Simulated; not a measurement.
The calculation used an electronic-structure code, DFT PBE+D3(BJ), scalar-relativistic, plane waves, PAW. All cells share a 420 eV cutoff and Γ-centred k meshes spaced at most about 0.3 Å⁻¹ (about 0.25 or finer for metals, 2π included). No spin polarisation.

Temperature and zero-point effects are left out.

Two relaxed structures of Sr₂PbI₄:

A. Space group P4/mmm (No. 123), tetragonal, a = 3.961 Å, c = 17.987 Å. Sr has 8 I at 3.39–3.42 Å and 4 Sr at 3.96 Å; around Pb lie 4 Pb at 3.96 Å and 8 I at 4.15 Å; I on its first site is surrounded by 4 Sr at 3.39 Å and 6 I at 3.87–4.12 Å; I on its second site has 4 Sr at 3.42 Å, 5 I at 3.87–3.96 Å and 4 Pb at 4.15 Å.

B. Space group P-4m2 (No. 115), tetragonal, a = 3.978 Å, c = 16.723 Å. Sr is surrounded by 8 I at 3.37–3.43 Å and 4 Sr at 3.98 Å; around Pb lie 4 I at 3.60 Å and 4 Pb at 3.98 Å; around I on its first site lie 4 Sr at 3.37 Å and 9 I at 3.82–4.17 Å; I on its second site has 4 Sr at 3.43 Å, 2 Pb at 3.60 Å and 5 I at 3.82–3.98 Å.

Question: Which would you expect to be lower, and how large is the difference?

Answer: B is lower, by 31 meV/atom. A has space group P4/mmm (No. 123), 40.3 Å³/atom and no gap on its mesh; B has space group P-4m2 (No. 115), 37.8 Å³/atom and no gap. Counting I atoms around Pb and Sr (those within 1.25 times the shortest such distance or 1.15 times the sum of covalent radii, 1.27 where that leaves under three; the shortest distance is added where it exceeds 1.18 times the sum of covalent radii), A has Sr 8, Pb 8 from 4.1 Å and B has Sr 8, Pb 4 from 3.6 Å. Both come from invented guesses.

Spin–orbit coupling, which can matter for I and Pb, is left out. Cells relaxed within their symmetry can be saddle points.
